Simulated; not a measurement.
## Mg started on a Be site and a Be vacancy, 5.93 Å apart on the ideal sites in zincblende BeS, 63 atoms, charge +1

All numbers come from an electronic-structure code (PAW, plane waves, no spin–orbit coupling) at the single k point (¼, ¼, ¼) without its symmetry partners. The atoms were relaxed with PBEsol in a fixed cell; other functionals are single points on those atoms unless said otherwise. The valence top and gap of the host come from its small cell on a dense mesh, with the band extrema sought between the mesh points, lined up by the mean potential, PBEsol gap 2.91 eV, r²SCAN gap 3.55 eV. The charge correction uses an assumed dielectric constant of 7.1.

Cell: a = 9.676 Å, b = 9.676 Å, c = 9.676 Å, α = 90.00°, β = 90.00°, γ = 90.00°.

Nearest atoms after relaxation, from the placed atom (for vacancies from the middle of the vacant sites): S at 2.33 Å, S at 2.33 Å, S at 2.34 Å, S at 2.34 Å, Be at 3.45 Å, Be at 3.46 Å, Be at 3.46 Å, Be at 3.46 Å.

Chemical potentials μ are those of reference phases of the elements at zero temperature by the same functional (the usual solids, diamond for C, grey Sn, and the molecules H2, N2, O2, F2, Cl2, Br2 and S8).

```tsv
functional	E(defect) − E(host) − Σ nμ + q·E_VBM (eV)	monopole (eV)	alignment (eV)	formation energy at E_F = VBM (eV)	moment (μB)	wall time, shared host
PBEsol	5.12	0.30	-0.18	5.24	1.0	3 min on 7 threads of Neoverse-V2 (relaxation)
r²SCAN	5.44	0.30	-0.17	5.57	1.0	99 s on 7 threads of Neoverse-V2
```

How does the monopole term follow by hand for this cubic cell?

q²·α·e²/(4πε₀)/(2εL) with the Madelung constant α = 2.837 and e²/4πε₀ = 14.40 eV·Å: 1 × 2.837 × 14.40 / (2 × 7.1 × 9.676) = 0.30 eV.

r²SCAN one-electron levels near the gap (the ten most localised at most), from the host's valence top, not corrected for the charge's images:

| level (eV) | spin | filling | atoms sharing it | element of the atom with most weight |
| --- | --- | --- | --- | --- |
| -0.28 | down | 1.00 | 22.1 | spread |
| -0.19 | up | 1.00 | 31.1 | spread |
| -0.14 | down | 1.00 | 30.4 | spread |
| -0.03 | down | 1.00 | 13.3 | S |
| -0.02 | up | 1.00 | 41.8 | spread |
| 0.20 | down | 0.00 | 12.3 | S |
| 0.25 | up | 0.00 | 7.1 | S |
| 0.36 | down | 0.00 | 8.0 | S |

The charge may sit partly in a band of the host, at the cell's one k point and not at the band edge; then the formation energy is too high and the charge correction doesn't apply as it stands.

All elements are taken at their own reference at once; growth conditions shift these energies, within the limits that competing phases set.

One k point and a cell of this size can leave errors of several tenths of an eV in such numbers.
